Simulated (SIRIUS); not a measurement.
# AgAu (P4/mmm) in SIRIUS: settings compared, part 2 of 3

SIRIUS 7.12.0. The steps go on from the part before.

## (3) Single point, AM05

sirius.json reads:

```json
{
  "control": {
    "processing_unit": "cpu",
    "verbosity": 2,
    "num_bands_to_print": 28,
    "print_forces": true,
    "print_stress": true
  },
  "parameters": {
    "electronic_structure_method": "pseudopotential",
    "xc_functionals": ["XC_GGA_X_AM05", "XC_GGA_C_AM05"],
    "gk_cutoff": 9.1,
    "pw_cutoff": 18.2,
    "ngridk": [5, 5, 3],
    "shiftk": [0, 0, 0],
    "smearing": "fermi_dirac",
    "smearing_width": 0.0018374661,
    "num_bands": 28,
    "num_mag_dims": 0,
    "num_dft_iter": 100,
    "energy_tol": 1e-08,
    "density_tol": 1e-06
  },
  "iterative_solver": {
    "type": "davidson",
    "min_tolerance": 1e-10
  },
  "mixer": {
    "type": "anderson",
    "beta": 0.7,
    "max_history": 8
  },
  "settings": {
    "tol_ne": 1e-10,
    "pseudo_grid_cutoff": 6.5
  },
  "unit_cell": {
    "lattice_vectors": [
      [5.777611463621, 0.0, 0.0],
      [0.0, 5.777611463621, 0.0],
      [0.0, 0.0, 8.116927357228]
    ],
    "atom_coordinate_units": "lattice",
    "atom_types": ["Ag", "Au"],
    "atom_files": {
      "Ag": "Ag.json",
      "Au": "Au.json"
    },
    "atoms": {
      "Ag": [
        [0.0, 0.0, 0.0]
      ],
      "Au": [
        [0.5, 0.5, 0.5]
      ]
    }
  }
}
```

Potentials or basis: PseudoDojo 0.4.1 PBE standard (scalar relativistic).

Command:

```console
$ upf_to_json Ag.upf
$ upf_to_json Au.upf
$ OMP_NUM_THREADS=1 sirius.scf --input=sirius.json --output=out.json --task=0
```

Standard output:

```text
[info] SIRIUS version : 7.12.0
[info] number of MPI ranks           : 1
[info] MPI grid                      : 1 1
[info] maximum number of OMP threads : 1
[fft] FFT context for density and potential
[fft] =====================================
[fft]   comm size                             : 1
[fft]   plane wave cutoff                     : 18.2
[fft]   grid size                             : 36 36 50   total : 64800
[fft]   grid limits                           : -17 18   -17 18   -24 25
[fft]   number of G-vectors within the cutoff : 13790
[fft]   local number of G-vectors             : 13790
[fft]   number of G-shells                    : 2057
[fft] FFT context for coarse grid
[fft] =====================================
[fft]   comm size                             : 1
[fft]   plane wave cutoff                     : 18.2
[fft]   grid size                             : 36 36 50   total : 64800
[fft]   grid limits                           : -17 18   -17 18   -24 25
[fft]   number of G-vectors within the cutoff : 13790
[fft]   local number of G-vectors             : 13790
[fft]   number of G-shells                    : 2057
[unit cell] lattice vectors
[unit cell]   a1 :       5.7776114636      0.0000000000      0.0000000000
[unit cell]   a2 :       0.0000000000      5.7776114636      0.0000000000
[unit cell]   a3 :       0.0000000000      0.0000000000      8.1169273572
[unit cell] reciprocal lattice vectors
[unit cell]   b1 :       1.0875056841      0.0000000000      0.0000000000
[unit cell]   b2 :       0.0000000000      1.0875056841      0.0000000000
[unit cell]   b3 :       0.0000000000      0.0000000000      0.7740842108
[unit cell] unit cell volume :       270.94948185 [a.u.^3]
[unit cell] 1/sqrt(omega)    :         0.06075134
[unit cell] MT volume        :         0.00000000 ( 0.00%)
[unit cell] IT volume        :       270.94948185 (100.00%)
[unit cell] number of atom types : 2
[unit cell] type id : 0 symbol : Ag mt_radius :  15.370000 num_atoms : 1
[unit cell] type id : 1 symbol : Au mt_radius :  13.550000 num_atoms : 1
[... 323 lines left out ...]
[find] <rho|E^{XC}>                   :     -48.54950535
[find] <mag|B^{XC}>                   :       0.00000000
[find] <rho|V^{H}>                    :     136.17185949
[find] one-electron contribution      :    -119.17966317 (Ha),    -238.35932634 (Ry)
[find] hartree contribution           :      68.08592975
[find] xc contribution                :     -48.54950535
[find] ewald contribution             :    -203.01451501
[find] PAW contribution               :       0.00000000
[find] smearing (-TS)                 :      -0.00026979
[find] SCF correction                 :       0.00000022
[find] Total energy                   :    -302.65775356 (Ha),    -605.31550712 (Ry)
[find] Free energy (E-TS)             :    -302.65802335 (Ha),    -605.31604671 (Ry)
[find] band gap (eV)                  :       0.00000000
[find] Efermi                         :       0.53569871
[find] iteration : 11, RMS (target) : 4.6932e-07 (1.0000e-06) , energy difference (target) : -9.8186e-10 (1.0000e-08)
[find] bands are converged : true
[find] iterative solver converged : false
[find] converged after 12 SCF iterations!
[find] Charges and magnetic moments
[find] --------------------------------------------------------------------------------
[find] total charge          : 38.000000
[find] Energy
[find] --------------------------------------------------------------------------------
[find] valence_eval_sum               :     -20.82208468
[find] <rho|V^{XC}>                   :     -37.81428100
[find] <rho|E^{XC}>                   :     -48.54950535
[find] <mag|B^{XC}>                   :       0.00000000
[find] <rho|V^{H}>                    :     136.17185949
[find] one-electron contribution      :    -119.17966317 (Ha),    -238.35932634 (Ry)
[find] hartree contribution           :      68.08592975
[find] xc contribution                :     -48.54950535
[find] ewald contribution             :    -203.01451501
[find] PAW contribution               :       0.00000000
[find] smearing (-TS)                 :      -0.00026979
[find] SCF correction                 :       0.00000022
[find] Total energy                   :    -302.65775356 (Ha),    -605.31550712 (Ry)
[find] Free energy (E-TS)             :    -302.65802335 (Ha),    -605.31604671 (Ry)
[find] band gap (eV)                  :       0.00000000
[find] Efermi                         :       0.53569871
[ground_state] === stress tensor components [kbar] ===
[ground_state] === stress_kin ===
[ground_state] -68938.741912    0.000000    0.000000
[ground_state]     0.000000-68938.741912    0.000000
[ground_state]     0.000000    0.000000-68894.618059
[ground_state] === stress_har ===
[ground_state] -24637.669031    0.000000    0.000000
[ground_state]     0.000000-24637.669031   -0.000000
[ground_state]     0.000000   -0.000000-24655.674302
[ground_state] === stress_ewald ===
[ground_state] 73502.100843    0.000000    0.000000
[ground_state]     0.00000073502.100843    0.000000
[ground_state]     0.000000    0.00000073438.827811
[ground_state] === stress_vloc ===
[ground_state] 14228.948039    0.000000    0.000000
[ground_state]     0.00000014228.948039   -0.000000
[ground_state]     0.000000   -0.00000014274.280711
[ground_state] === stress_xc ===
[ground_state] -11595.981917    0.000000   -0.000000
[ground_state]     0.000000-11595.981917    0.000000
[ground_state]    -0.000000    0.000000-11595.804162
[ground_state] === stress_core ===
[ground_state] 24523.608980    0.000000   -0.000000
[ground_state]     0.00000024523.608980    0.000000
[ground_state]    -0.000000    0.00000024522.618604
[ground_state] === stress_nonloc ===
[ground_state] -6928.411661    0.000000    0.000000
[ground_state]     0.000000-6928.411661    0.000000
[ground_state]     0.000000    0.000000-6939.231110
[ground_state] === stress_us_nl ===
[ground_state] -6928.411661    0.000000    0.000000
[ground_state]     0.000000-6928.411661    0.000000
[ground_state]     0.000000    0.000000-6939.231110
[ground_state] === stress_total ===
[ground_state]   153.853341    0.000000    0.000000
[ground_state]     0.000000  153.853341    0.000000
[ground_state]     0.000000    0.000000  150.399494
[ground_state] ==== total Forces in Ha/bohr =====
[ground_state] atom:    0, force:       0.0000000      0.0000000      0.0000000
[... 14 lines left out ...]
[ground_state] atom:    0, force:       0.0000000      0.0000000      0.0000000
[ground_state] atom:    1, force:       0.0000000      0.0000000      0.0000000
[~DFT_ground_state] local op. applied: 8553
[~DFT_ground_state] evp. work count: 1257.18
[~DFT_ground_state] number of iterative solver steps: 283
```

Run time: 37 s. Hardware: 1 thread of AMD EPYC, shared host; peak memory 0.21 GiB.

What came out:

```
Free energy            : -8235.7444 eV
Pressure               : -15.3 GPa
Band gap on the k mesh : none (metal or under the smearing width)
```

Stress tensor (GPa, compression positive):
```
-15.39   0.00   0.00
  0.00 -15.39   0.00
  0.00   0.00 -15.04
```

Caveat: the k mesh is coarse (spacing up to 0.49 Å⁻¹), so the values aren't converged; the potentials were made for another functional, which shifts forces and pressure.

## (4) Single point, N12

Changes to sirius.json since step 3:

```diff
@@ -10,3 +10,3 @@
     "electronic_structure_method": "pseudopotential",
-    "xc_functionals": ["XC_GGA_X_AM05", "XC_GGA_C_AM05"],
+    "xc_functionals": ["XC_GGA_X_N12", "XC_GGA_C_N12"],
     "gk_cutoff": 9.1,
```

Potentials or basis: PseudoDojo 0.4.1 PBE standard (scalar relativistic).

Command:

```console
$ upf_to_json Ag.upf
$ upf_to_json Au.upf
$ OMP_NUM_THREADS=1 sirius.scf --input=sirius.json --output=out.json --task=0
```

Standard output:

```text
[info] SIRIUS version : 7.12.0
[info] number of MPI ranks           : 1
[info] MPI grid                      : 1 1
[info] maximum number of OMP threads : 1
[fft] FFT context for density and potential
[fft] =====================================
[fft]   comm size                             : 1
[fft]   plane wave cutoff                     : 18.2
[fft]   grid size                             : 36 36 50   total : 64800
[fft]   grid limits                           : -17 18   -17 18   -24 25
[fft]   number of G-vectors within the cutoff : 13790
[fft]   local number of G-vectors             : 13790
[fft]   number of G-shells                    : 2057
[fft] FFT context for coarse grid
[fft] =====================================
[fft]   comm size                             : 1
[fft]   plane wave cutoff                     : 18.2
[fft]   grid size                             : 36 36 50   total : 64800
[fft]   grid limits                           : -17 18   -17 18   -24 25
[fft]   number of G-vectors within the cutoff : 13790
[fft]   local number of G-vectors             : 13790
[fft]   number of G-shells                    : 2057
[unit cell] lattice vectors
[unit cell]   a1 :       5.7776114636      0.0000000000      0.0000000000
[unit cell]   a2 :       0.0000000000      5.7776114636      0.0000000000
[unit cell]   a3 :       0.0000000000      0.0000000000      8.1169273572
[unit cell] reciprocal lattice vectors
[unit cell]   b1 :       1.0875056841      0.0000000000      0.0000000000
[unit cell]   b2 :       0.0000000000      1.0875056841      0.0000000000
[unit cell]   b3 :       0.0000000000      0.0000000000      0.7740842108
[unit cell] unit cell volume :       270.94948185 [a.u.^3]
[unit cell] 1/sqrt(omega)    :         0.06075134
[unit cell] MT volume        :         0.00000000 ( 0.00%)
[unit cell] IT volume        :       270.94948185 (100.00%)
[unit cell] number of atom types : 2
[unit cell] type id : 0 symbol : Ag mt_radius :  15.370000 num_atoms : 1
[unit cell] type id : 1 symbol : Au mt_radius :  13.550000 num_atoms : 1
[... 329 lines left out ...]
[find] <rho|E^{XC}>                   :     -50.92307551
[find] <mag|B^{XC}>                   :       0.00000000
[find] <rho|V^{H}>                    :     138.04400108
[find] one-electron contribution      :    -119.95524691 (Ha),    -239.91049381 (Ry)
[find] hartree contribution           :      69.02200054
[find] xc contribution                :     -50.92307551
[find] ewald contribution             :    -203.01451501
[find] PAW contribution               :       0.00000000
[find] smearing (-TS)                 :      -0.00020422
[find] SCF correction                 :       0.00000222
[find] Total energy                   :    -304.87083466 (Ha),    -609.74166932 (Ry)
[find] Free energy (E-TS)             :    -304.87103888 (Ha),    -609.74207775 (Ry)
[find] band gap (eV)                  :       0.00000000
[find] Efermi                         :       0.54014967
[find] iteration : 12, RMS (target) : 7.9746e-07 (1.0000e-06) , energy difference (target) : -3.6183e-09 (1.0000e-08)
[find] bands are converged : true
[find] iterative solver converged : false
[find] converged after 13 SCF iterations!
[find] Charges and magnetic moments
[find] --------------------------------------------------------------------------------
[find] total charge          : 38.000000
[find] Energy
[find] --------------------------------------------------------------------------------
[find] valence_eval_sum               :     -21.03009981
[find] <rho|V^{XC}>                   :     -39.11885399
[find] <rho|E^{XC}>                   :     -50.92307551
[find] <mag|B^{XC}>                   :       0.00000000
[find] <rho|V^{H}>                    :     138.04400108
[find] one-electron contribution      :    -119.95524691 (Ha),    -239.91049381 (Ry)
[find] hartree contribution           :      69.02200054
[find] xc contribution                :     -50.92307551
[find] ewald contribution             :    -203.01451501
[find] PAW contribution               :       0.00000000
[find] smearing (-TS)                 :      -0.00020422
[find] SCF correction                 :       0.00000222
[find] Total energy                   :    -304.87083466 (Ha),    -609.74166932 (Ry)
[find] Free energy (E-TS)             :    -304.87103888 (Ha),    -609.74207775 (Ry)
[find] band gap (eV)                  :       0.00000000
[find] Efermi                         :       0.54014967
[ground_state] === stress tensor components [kbar] ===
[ground_state] === stress_kin ===
[ground_state] -69538.678216    0.000000   -0.000000
[ground_state]     0.000000-69538.678216   -0.000000
[ground_state]    -0.000000   -0.000000-69519.672255
[ground_state] === stress_har ===
[ground_state] -24972.034734    0.000000    0.000000
[ground_state]     0.000000-24972.034734    0.000000
[ground_state]     0.000000    0.000000-25003.374073
[ground_state] === stress_ewald ===
[ground_state] 73502.100843    0.000000    0.000000
[ground_state]     0.00000073502.100843    0.000000
[ground_state]     0.000000    0.00000073438.827811
[ground_state] === stress_vloc ===
[ground_state] 14244.540090    0.000000   -0.000000
[ground_state]     0.00000014244.540090    0.000000
[ground_state]    -0.000000    0.00000014321.884529
[ground_state] === stress_xc ===
[ground_state] -11814.039325    0.000000   -0.000000
[ground_state]     0.000000-11814.039325    0.000000
[ground_state]    -0.000000    0.000000-11813.758483
[ground_state] === stress_core ===
[ground_state] 25692.717338    0.000000   -0.000000
[ground_state]     0.00000025692.717338   -0.000000
[ground_state]    -0.000000   -0.00000025691.515181
[ground_state] === stress_nonloc ===
[ground_state] -6987.157408    0.000000    0.000000
[ground_state]     0.000000-6987.157408   -0.000000
[ground_state]     0.000000   -0.000000-6996.100474
[ground_state] === stress_us_nl ===
[ground_state] -6987.157408    0.000000    0.000000
[ground_state]     0.000000-6987.157408   -0.000000
[ground_state]     0.000000   -0.000000-6996.100474
[ground_state] === stress_total ===
[ground_state]   127.448589    0.000000   -0.000000
[ground_state]     0.000000  127.448589   -0.000000
[ground_state]    -0.000000   -0.000000  119.322236
[ground_state] ==== total Forces in Ha/bohr =====
[ground_state] atom:    0, force:       0.0000000      0.0000000      0.0000000
[... 14 lines left out ...]
[ground_state] atom:    0, force:       0.0000000      0.0000000      0.0000000
[ground_state] atom:    1, force:       0.0000000      0.0000000      0.0000000
[~DFT_ground_state] local op. applied: 9393
[~DFT_ground_state] evp. work count: 1401.37
[~DFT_ground_state] number of iterative solver steps: 311
```

Run time: 43 s. Hardware: 1 thread of AMD EPYC, shared host; peak memory 0.2 GiB.

Results:

| Property | Result |
| --- | --- |
| Free energy | -8295.9636 eV |
| Pressure | -12.5 GPa |
| Band gap on the k mesh | none (metal or under the smearing width) |

Caveat: the k mesh is coarse (spacing up to 0.49 Å⁻¹), so the values aren't converged; the potentials were made for another functional, which shifts forces and pressure. The run has no spin-orbit coupling, so splittings on Au are missing.

(Part 2 of 3 ends here.)
